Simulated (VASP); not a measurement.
## Sb: single point with PBE+D3(BJ)

Sheet: Sb, a sheet with vacuum.

```
Sb
1.0
     3.15856    0.00000    0.00000
     0.00000    3.15856    0.00000
     0.00000    0.00000   18.00000
Sb
2
Direct
  0.00000 0.00000 0.39500
  0.00000 0.00000 0.60500
```

The cell was built by a generator and needn't be a form met in nature.

```
Program             : VASP 6.6.1
Task                : single point
Functional          : PBE
Dispersion          : D3(BJ)
Potentials or basis : VASP PAW PBE potentials, release 64 (Sb)
Cutoff              : 520 eV
k mesh              : 6 × 6 × 1
Occupations         : gaussian, width 0.1 eV
Spin                : no spin polarisation
```

```
Largest force              : 0.757 eV/Å
Band gap on the k mesh     : none (metal or under the smearing width)
Dispersion energy per atom : -0.264 eV
```

Forces on the atoms (eV/Å):
```
Sb   0.000  0.000  0.757
Sb   0.000  0.000 -0.757
```

Levels at points of the mesh, in eV from the Fermi level:
| k point | band 1 | band 2 | band 3 | band 4 | band 5 | band 6 | band 7 | band 8 | band 9 | band 10 |
| --- | --- | --- | --- | --- | --- | --- | --- | --- | --- | --- |
| (0.00, 0.00, 0.00) | -10.60 | -10.22 | -2.84 | -0.94 | 3.80 | 4.36 | 4.36 | 4.53 | 4.68 | 4.68 |
| (0.50, 0.00, 0.00) | -8.31 | -7.93 | -3.99 | -3.62 | -0.70 | 1.15 | 3.97 | 5.77 | 6.21 | 6.51 |
| (0.50, 0.50, 0.00) | -5.87 | -5.45 | -2.10 | -2.10 | -1.78 | -1.78 | 1.30 | 3.10 | 3.68 | 4.28 |

Run time: 15 s on 1 thread of Intel(R) Xeon(R) 6975P-C (Granite Rapids), on a shared host, peak memory 0.26 GiB.

Spin-orbit coupling is left out, which matters for the levels of Sb.
